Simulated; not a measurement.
Theory: DFT PBE, scalar-relativistic, plane waves, PAW. Cutoff 420 eV, Γ-centred meshes of about 0.25 Å⁻¹ or finer for metals and 0.3 Å⁻¹ for insulators (2π included), Gaussian smearing. No spin polarisation.

Temperature and zero-point effects are left out.

Compare these two cells of YLu₂O₄, each relaxed at this level.

A.

```cif
data_structure
_symmetry_space_group_name_H-M 'P-3m1'
_symmetry_Int_Tables_number 164
_cell_length_a 3.6998
_cell_length_b 3.6998
_cell_length_c 10.1587
_cell_angle_alpha 90.000
_cell_angle_beta 90.000
_cell_angle_gamma 120.000
_cell_volume 120.43
loop_
_atom_site_label
_atom_site_type_symbol
_atom_site_symmetry_multiplicity
_atom_site_Wyckoff_symbol
_atom_site_fract_x
_atom_site_fract_y
_atom_site_fract_z
_atom_site_occupancy
Y1 Y 1 a 0.00000 0.00000 0.00000 1
Lu1 Lu 2 d 0.66667 0.33333 0.69797 1
O1 O 2 d 0.66667 0.33333 0.90637 1
O2 O 2 c 0.00000 0.00000 0.28750 1
```

B.

```cif
data_structure
_symmetry_space_group_name_H-M 'Fd-3m:1'
_symmetry_Int_Tables_number 227
_cell_length_a 9.4853
_cell_length_b 9.4853
_cell_length_c 9.4853
_cell_angle_alpha 90.000
_cell_angle_beta 90.000
_cell_angle_gamma 90.000
_cell_volume 853.41
loop_
_atom_site_label
_atom_site_type_symbol
_atom_site_symmetry_multiplicity
_atom_site_Wyckoff_symbol
_atom_site_fract_x
_atom_site_fract_y
_atom_site_fract_z
_atom_site_occupancy
Y1 Y 8 a 0.50000 0.00000 0.50000 1
Lu1 Lu 16 d 0.12500 0.87500 0.37500 1
O1 O 32 e 0.13548 0.86452 0.13548 1
```

Question: Which is lower in energy, and by how much?

Answer: A is lower, by 11 meV/atom. A has space group P-3m1 (No. 164), 17.2 Å³/atom and no gap on its mesh; B has the spinel type, space group Fd-3m (No. 227), 15.2 Å³/atom and no gap. Counting O atoms around Lu and Y (those within 1.25 times the shortest such distance or 1.15 times the sum of covalent radii, 1.27 where that leaves under three; a plus sign parts nearer from farther groups), A has Y 6+2, Lu 4 and B has Y 4, Lu 6. The lower one is the more open, so pressure narrows the difference. In A, Y is surrounded by 6 O at 2.34 Å, 2 O at 2.92 Å, 6 Y at 3.70 Å and 6 Lu at 3.74 Å; Lu has 4 O at 2.12–2.14 Å, 6 Lu at 3.70 Å and 3 Y at 3.74 Å; around O on its first site lie 1 Lu at 2.12 Å and 3 Y at 2.34 Å; 1 more site not described. In B, around Y lie 4 O at 2.23 Å and 12 Lu at 3.93 Å; Lu is surrounded by 6 O at 2.28 Å, 6 Lu at 3.35 Å, 6 Y at 3.93 Å, 2 O at 3.94 Å and 6 O at 4.17 Å; around O lie 1 Y at 2.23 Å and 3 Lu at 2.28 Å. Both come from trial cells of a structure search, whose lowest cell (R-3m, 15.3 Å³/atom) lies 31 meV/atom below the lower of the two.

For metals, differences of a few meV/atom aren't resolved. In P-3m1 an odd number of electrons in the primitive cell allows no gap without spin; a larger cell or a magnetic state could open one. Cells relaxed within their symmetry can be saddle points. Some candidate types were left out of the draw beforehand, so a known form may be missing.

Timing: 3 of the runs behind this (PBE cell relaxation; inputs of 7 to 14 atoms) took 1.7 to 5.6 min of wall time each, on 1 to 4 threads of Arm Neoverse V2. Launch command of the longest: `dft run input.yaml --threads 1 --pin off --max-ram 2560MiB --backend cpu --events-out ev --progress --plain --runs-dir out`. The hosts were shared, and the program was a development build.
